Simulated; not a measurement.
# Structures of LiSc$_{2}$: which is lowest?

Plane-wave DFT with scalar-relativistic PAW potentials, cutoff 420 eV, Γ-centred meshes chosen by cell and gap, Gaussian smearing with energies taken to zero width. Every cell was relaxed (cell and atoms) in a run of its own, within the symmetry of its start. Functional: PBE.

Relaxed structures (starts from databases or built by putting these elements on another compound's sites):
A. P6/mmm, 3 atoms in the computed cell, a = 5.235 Å, c = 2.915 Å; sites (symmetry × multiplicity) Li 6/mmm × 1, Sc -6m2 × 2; start: built
B. R-3m, 3 atoms in the computed cell, a = 3.249 Å, c = 23.306 Å; sites (symmetry × multiplicity) Li -3m × 3, Sc 3m × 6; start: built
C. P6_3/mmc, 6 atoms in the computed cell, a = 3.275 Å, c = 15.295 Å; sites (symmetry × multiplicity) Li -6m2 × 2, Sc 3m. × 4; start: built

Q: Rank them by energy. Could pressure change the order?

A:
| structure | group | E − E(lowest) (meV/atom) | V (Å³/atom) | gap on mesh (eV) |
| --- | --- | --- | --- | --- |
| C | P6_3/mmc | 0.0 | 23.68 | 0.00 |
| B | R-3m | 4.8 | 23.67 | 0.00 |
| A | P6/mmm | 229 | 23.06 | 0.00 |

C and B are level within the 5 meV/atom that separate runs leave open. The two lowest differ in volume by under 3 %, too little for a first-order estimate of what pressure does to that pair (other pairs aren't weighed here). Other structures may lie lower than all of these, and vibrations aren't counted.

Run times: 3 timed runs behind this (PBE cell relaxation; inputs of 3 to 6 atoms) needed 62 s to 2.8 min of wall time each, on one thread of Arm Neoverse V1. Launch command: `dft run input.yaml --threads 1 --pin off --max-ram 2560MiB --backend cpu --events-out ev --progress --plain --runs-dir out`. The hosts were shared with other jobs. The program was a development build.
